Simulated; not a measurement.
CuRhO₂, 3R delafossite, relaxed with r2SCAN, was run under altered settings. All numbers are computed, without spin polarisation but where a row says otherwise.

```yaml
crystal:
  lattice:
    - [1.54275, 0.89071, 5.67430]
    - [-1.54275, 0.89071, 5.67430]
    - [0.00000, -1.78141, 5.67430]
  atoms:
    - { symbol: Cu, position: [0.00000, 0.00000, 0.00000] }
    - { symbol: Rh, position: [0.50000, 0.50000, 0.50000] }
    - { symbol: O, position: [0.10724, 0.10724, 0.10724] }
    - { symbol: O, position: [0.89276, 0.89276, 0.89276] }
```

The base run's other keys:
```yaml
kpoints:
  mp_grid: { grid: [4, 4, 4] }
hamiltonian:
  xc: hse06
scf:
  occupations: { method: fixed }
  n_extra_bands: 5
```

It takes 24 iterations with 895 plane waves at 420 eV and 13 k points, and leaves a mean stress of -1.25 GPa. The gap over this mesh is 2.665 eV. It ran on 4 threads of Arm Neoverse N1 (shared host).

Outcomes, with energy and stress as changes against the base:
```
                                    setting    outcome  ΔF (meV/atom)  Δ mean stress (GPa)  gap on the mesh (eV)  iterations  wall time
   PBE hybrid, exx coeff 0.4, omega 0.5 1/Å  converged              –                 -1.5                 2.637          27       21 s
PBE hybrid, exx coeff 0.4, omega 0.2078 1/Å  converged              –                 -3.2                 3.657          26       22 s
            kpoints.mp_grid.grid: [5, 5, 5]  converged           -0.2                 -0.1                 2.624          26       36 s
```
A dash marks a value that wasn't obtained or can't be compared. Stress is positive in compression. The base took 21 s.

- PBE hybrid, exx coeff 0.4, omega 0.5 1/Å. That is 40 % exact exchange, screened with ω = 0.5 1/Å, against HSE06's 25 % screened at 0.208 1/Å. The mean stress moves by -1.5 GPa and the gap on the mesh by -0.028 eV (to 2.637). Totals of different functionals aren't comparable.
- PBE hybrid, exx coeff 0.4, omega 0.2078 1/Å. That is 40 % exact exchange, screened with ω = 0.2078 1/Å, against HSE06's 25 % screened at 0.208 1/Å. The mean stress moves by -3.2 GPa and the gap on the mesh by +0.992 eV (to 3.657). Totals of different functionals aren't comparable.
- kpoints.mp_grid.grid: [5, 5, 5]. The free energy moves by -0.2 meV an atom, the mean stress by -0.1 GPa and the gap on the mesh by -0.041 eV (to 2.624). The difference shows how far the base mesh is converged.

Spin-orbit coupling is left out.

The stress of a hybrid is loosely converged in these runs.

The meshes of the hybrids are coarse, so their gaps aren't converged to the digits shown.
